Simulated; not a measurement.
An input:

```yaml
crystal:
  lattice:
    - [0.0, 2.3390384114, 2.3390384114]
    - [2.3390384114, 0.0, 2.3390384114]
    - [2.3390384114, 2.3390384114, 0.0]
  atoms:
    - { symbol: Ce, position: [0.0, 0.0, 0.0] }
hamiltonian:
  xc: r2scan
  pseudopotentials:
    kind: paw
    paw:
      Ce: "pseudopotentials/Ce.paw"
basis:
  ecutwfc: 500
  fft_grid_basis: typed
kpoints:
  mp_grid: { grid: [12, 12, 12], shift: [0, 0, 0] }
magnetization:
  spin_polarized: false
scf:
  occupations: { method: methfessel_paxton, width: 0.3 }
  lower_state_search: "off"
output:
  stress: true
```

Output

```
band count auto-derived: 16, from the close of a first SCF at 10 (N_el = 12.0; filled up to band 6; 10 by the electrons, moments and atoms)
Engine: dft, x86_64-unknown-linux-gnu
Pseudopotentials: kind: paw
Pseudopotential: Ce, paw, valence charge 12, recommended cutoff 500 eV (meta_gga) 
Functional definition: r2SCAN
  parameter k0 = 0.174
  parameter k1 = 0.065
  parameter a1 = 4.9479
  exchange = r2scan_x(k0 = k0, k1 = k1, a1 = a1)
  correlation = r2scan_c
Crystal: 1 atoms, lattice volume = 25.594 Å³
Basis set: ecut = 500 eV, 645 PW (Γ), exchange–correlation on 100×100×100 points (64 copies of the dense FFT grid, shifted against one another)
Bands: 10, of which v1, the nominal top of the filled ones, is band 6 counted from 1 (5 counted from 0)
Symmetry: 48 space group operations
Space group: Fm-3m (ITA 225), of the structure as read, at distance tolerance 2.9e-5 Å
k-points: 72 of 1728
Non-local potential: Ce, projectors of the file, l = 0: 3, l = 1: 2, l = 2: 2, l = 3: 3
PAW form: soft (Blöchl's): semilocal exchange-correlation on the pseudo side does not see the compensation charge
PAW frozen core: Ce, regenerated for the run's functional (the file was generated under x = pbe(κ = 0.804, μ = 0.2195149727645171), c = pbe(β = 0.06672455060314922))
PAW one-centre angular grid: Ce, 2702 points (default); XC on 160 Gauss nodes
Initial density: superposition of atomic densities (chi_scale 0.1, normalization cell)
Initial wavefunctions: pseudopotential atomic-orbital guess
Functional: x = r2scan, c = r2scan; τ floored in thin density (d = 2e-4 eV/Å³)
SCF iter   1: F=—  HF=-6593.599531 eV  |F-HF|=—  |Δ(HF+E_count)|=         —  Δρ=2.68e-1  dr2=1.19e1  dr2_τ=9.25e-2  ethr=3.10e-3  ⟨swp⟩=3.6  Hψ=3858  notcnv=0
SCF iter   2: F=—  HF=-6589.448849 eV  |F-HF|=—  |Δ(HF+E_count)|=    4.15e0  S|Δr|=    0.00e0  Δρ=9.70e-2  dr2=1.09e0  dr2_τ=2.37e-1  ethr=3.10e-3  ⟨swp⟩=4.8  Hψ=2692  notcnv=0  defer=2
SCF iter   3: F=—  HF=-6589.967394 eV  |F-HF|=—  |Δ(HF+E_count)|=   5.19e-1  S|Δr|=    0.00e0  Δρ=1.23e-1  dr2=3.26e0  dr2_τ=1.51e-2  ethr=3.10e-3  ⟨swp⟩=5.3  Hψ=2939  notcnv=0  defer=4  recentre
SCF iter   4: F=—  HF=-6591.752042 eV  |F-HF|=—  |Δ(HF+E_count)|=    1.78e0  S|Δr|=    0.00e0  Δρ=1.80e-1  dr2=6.73e0  dr2_τ=3.43e-2  ethr=3.10e-3  ⟨swp⟩=3.3  Hψ=2868  notcnv=2
SCF iter   5: F=—  HF=-6590.039171 eV  |F-HF|=—  |Δ(HF+E_count)|=    1.71e0  S|Δr|=    0.00e0  Δρ=8.62e-2  dr2=1.62e0  dr2_τ=2.51e-3  ethr=3.10e-3  ⟨swp⟩=4.6  Hψ=2479  notcnv=0  defer=1
SCF iter   6: F=—  HF=-6589.695174 eV  |F-HF|=—  |Δ(HF+E_count)|=   3.44e-1  S|Δr|=    0.00e0  Δρ=2.88e-3  dr2=5.18e-4  dr2_τ=3.45e-4  ethr=3.10e-3  ⟨swp⟩=3.9  Hψ=2171  notcnv=0
SCF iter   7: F=—  HF=-6589.708864 eV  |F-HF|=—  |Δ(HF+E_count)|=   1.37e-2  S|Δr|=    0.00e0  Δρ=1.92e-2  dr2=8.12e-2  dr2_τ=1.12e-4  ethr=4.32e-6  ⟨swp⟩=5.0  Hψ=2740  notcnv=0
SCF iter   8: F=—  HF=-6589.695776 eV  |F-HF|=—  |Δ(HF+E_count)|=   1.31e-2  S|Δr|=    0.00e0  Δρ=1.07e-3  dr2=2.06e-4  dr2_τ=2.13e-6  ethr=4.32e-6  ⟨swp⟩=4.2  Hψ=2263  notcnv=0
SCF iter   9: F=—  HF=-6589.695749 eV  |F-HF|=—  |Δ(HF+E_count)|=   2.69e-5  S|Δr|=    0.00e0  Δρ=2.08e-4  dr2=9.18e-6  dr2_τ=3.45e-8  ethr=1.72e-6  ⟨swp⟩=2.6  Hψ=1305  notcnv=0
SCF iter  10: F=—  HF=-6589.695749 eV  |F-HF|=—  |Δ(HF+E_count)|=   8.53e-8  S|Δr|=    0.00e0  Δρ=2.28e-4  dr2=1.13e-5  dr2_τ=2.84e-8  ethr=7.65e-8  ⟨swp⟩=3.0  Hψ=1596  notcnv=0
SCF iter  11: F=—  HF=-6589.695747 eV  |F-HF|=—  |Δ(HF+E_count)|=   1.81e-6  S|Δr|=    0.00e0  Δρ=2.40e-5  dr2=1.22e-7  dr2_τ=3.68e-9  ethr=7.65e-8  ⟨swp⟩=2.4  Hψ=1169  notcnv=0
SCF iter  12: F=-6589.695747 eV  HF=-6589.695747 eV  |F-HF|=4.87e-10  |Δ(HF+E_count)|=   5.49e-7  S|Δr|=    0.00e0  Δρ=1.44e-6  dr2=5.51e-10  dr2_τ=1.78e-10  ethr=8.33e-10  ⟨swp⟩=7.2  Hψ=4946  notcnv=0
SCF 1, on 10 bands, converged in 12 iterations: F = -6589.695747 eV; the run's SCF on all bands comes behind
The result of the SCF on 10 bands, without forces or a stress, told ahead of the SCF on all bands, whose result is the run's:
SCF converged after 12 iterations
Stability not checked: this state was not tested for a lower state beside it, because cold or Methfessel-Paxton smearing, or corrected tetrahedra, fill the levels in a way that the test cannot read (fill_not_monotonic; see scf.lower_state_search)
Free energy (F): -6589.695747 eV
Harris-Foulkes:  -6589.695747 eV  (|F-HF|=4.87e-10)
Internal energy: -6589.722569 eV  (E = F + TS)
E sigma→0 (E₀):  -6589.702452 eV
Entropy (-TS):   0.026823 eV (26.823 meV/atom)
Fermi energy:    17.191711 eV
--- Per-component energies (eV) ---
  E_band       = 21.362919
  E_kinetic    = 376.930993
  E_local      = -285.355829  (includes V_loc(G=0)·N_el)
  E_nonlocal   = -46.647782
  E_hartree    = 97.862313
  E_xc         = -221.195178
  E_vxc        = -281.165983  (∫ρ·V_xc dr)
  E_paw        = -5495.283621  (= ΣΔE_a)
  E_vpaw       = 46.664509  (= ΣTr[D̂ρ^β])
  E_aug_tail   = 0.000000  (compensation charges beyond the density's cutoff)
  E_vtau       = 15.212830  (kinetic-family band-sum trace: ∫τ·v_τ [+ j·A + Jᵃ·Aᵃ] dr)
  E_ewald      = -1016.115841
  E_core_change = 0.082377  (= ΣΔE_core)
  E_smearing   = 0.026823  (= −TS)
  E_closure    = 0.000000  (closes the sum)
  Σ components = -6589.695747   (vs F -6589.695747, Δ=0.00e0)
--- Band table (eV; the first three rows and the last of 72) ---
  k-point 0: bands = ["-19.0237", "0.4210", "0.4210", "0.4210", "14.3382", "16.7878", "17.5710", "17.5710", "17.5710", "18.5521"]
  k-point 1: bands = ["-18.9840", "0.1613", "0.3930", "0.3930", "14.6718", "16.6935", "17.5382", "17.5829", "17.5829", "18.3337"]
  k-point 2: bands = ["-18.8735", "-0.5027", "0.3174", "0.3174", "15.3408", "16.6468", "17.4453", "17.6203", "17.6203", "18.1182"]
  k-point 71: bands = ["-18.1652", "-1.7266", "-1.7266", "-0.8470", "15.7126", "17.1936", "17.1936", "17.5391", "17.9946", "17.9946"]
Bands: 16, of which v1, the nominal top of the filled ones, is band 6 counted from 1 (5 counted from 0)
Initial density: handed on by an earlier stage of this run
iter 1 solved again at ethr=2.16e-8 eV; its pass at ethr=3.10e-3 eV (dr2=2.59e-6 eV) is discarded
SCF iter   1: F=—  HF=-6589.695735 eV  |F-HF|=—  |Δ(HF+E_count)|=         —  Δρ=1.00e-5  dr2=2.14e-8  dr2_τ=1.78e-10  ethr=2.16e-8  ⟨swp⟩=4.0  Hψ=9260  notcnv=0
SCF iter   2: F=-6589.695735 eV  HF=-6589.695735 eV  |F-HF|=5.61e-8  |Δ(HF+E_count)|=   6.24e-9  S|Δr|=    0.00e0  Δρ=1.65e-5  dr2=6.52e-8  dr2_τ=8.07e-10  ethr=1.78e-10  ⟨swp⟩=7.1  Hψ=5222  notcnv=0
SCF 2 converged in 2 iterations: F = -6589.695735 eV  dr2 = 6.52e-8
SCF converged after 14 iterations (12 of them on 10 bands)
Stability not checked: this state was not tested for a lower state beside it, because cold or Methfessel-Paxton smearing, or corrected tetrahedra, fill the levels in a way that the test cannot read (fill_not_monotonic; see scf.lower_state_search)
Free energy (F): -6589.695735 eV
Harris-Foulkes:  -6589.695735 eV  (|F-HF|=5.61e-8)
Internal energy: -6589.722791 eV  (E = F + TS)
E sigma→0 (E₀):  -6589.702499 eV
Entropy (-TS):   0.027057 eV (27.057 meV/atom)
Fermi energy:    17.191662 eV
--- Per-component energies (eV) ---
  E_band       = 21.361374
  E_kinetic    = 376.931466
  E_local      = -285.361164  (includes V_loc(G=0)·N_el)
  E_nonlocal   = -46.644314
  E_hartree    = 97.864646
  E_xc         = -221.194977
  E_vxc        = -281.165661  (∫ρ·V_xc dr)
  E_paw        = -5495.284984  (= ΣΔE_a)
  E_vpaw       = 46.662935  (= ΣTr[D̂ρ^β])
  E_aug_tail   = 0.000000  (compensation charges beyond the density's cutoff)
  E_vtau       = 15.212820  (kinetic-family band-sum trace: ∫τ·v_τ [+ j·A + Jᵃ·Aᵃ] dr)
  E_ewald      = -1016.115841
  E_core_change = 0.082377  (= ΣΔE_core)
  E_smearing   = 0.027057  (= −TS)
  E_closure    = -0.000000  (closes the sum)
  Σ components = -6589.695735   (vs F -6589.695735, Δ=0.00e0)
--- Stress (GPa, compression-positive) ---
       -0.556547       0.000000       0.000000
       -0.000000      -0.556547       0.000000
        0.000000       0.000000      -0.556547
  P = ⅓ Tr σ = -0.5565 GPa (-5.565 kbar)
--- Band table (eV; the first three rows and the last of 72) ---
  k-point 0: bands = ["-19.0239", "0.4209", "0.4209", "0.4209", "14.3382", "16.7876", "17.5707", "17.5707", "17.5707", "18.5518", "18.5518", "18.5518", "18.9172", "18.9172", "18.9172", "22.5581"]
  k-point 1: bands = ["-18.9842", "0.1612", "0.3928", "0.3928", "14.6718", "16.6933", "17.5379", "17.5826", "17.5826", "18.3334", "18.3334", "18.5535", "18.9259", "19.2558", "19.2558", "22.4238"]
  k-point 2: bands = ["-18.8736", "-0.5028", "0.3173", "0.3173", "15.3408", "16.6466", "17.4450", "17.6200", "17.6200", "18.1179", "18.1179", "18.5581", "19.0304", "19.6637", "19.6637", "22.3005"]
  k-point 71: bands = ["-18.1654", "-1.7267", "-1.7267", "-0.8471", "15.7126", "17.1934", "17.1934", "17.5389", "17.9943", "17.9943", "18.0525", "18.2885", "19.0312", "19.0312", "21.7714", "26.4328"]
```

Command:

```sh
dft run input.yaml --threads 2 --pin off --max-ram 5120MiB --backend cpu --events-out ev --progress --plain --runs-dir out
```

On 2 threads of AMD EPYC 7R43 64-Core Processor (Zen 3) (shared host) this took about 3 s of wall time and 5.6 s of CPU time, with 0.41 GiB at the peak.

The f occupation was not exhaustively searched.
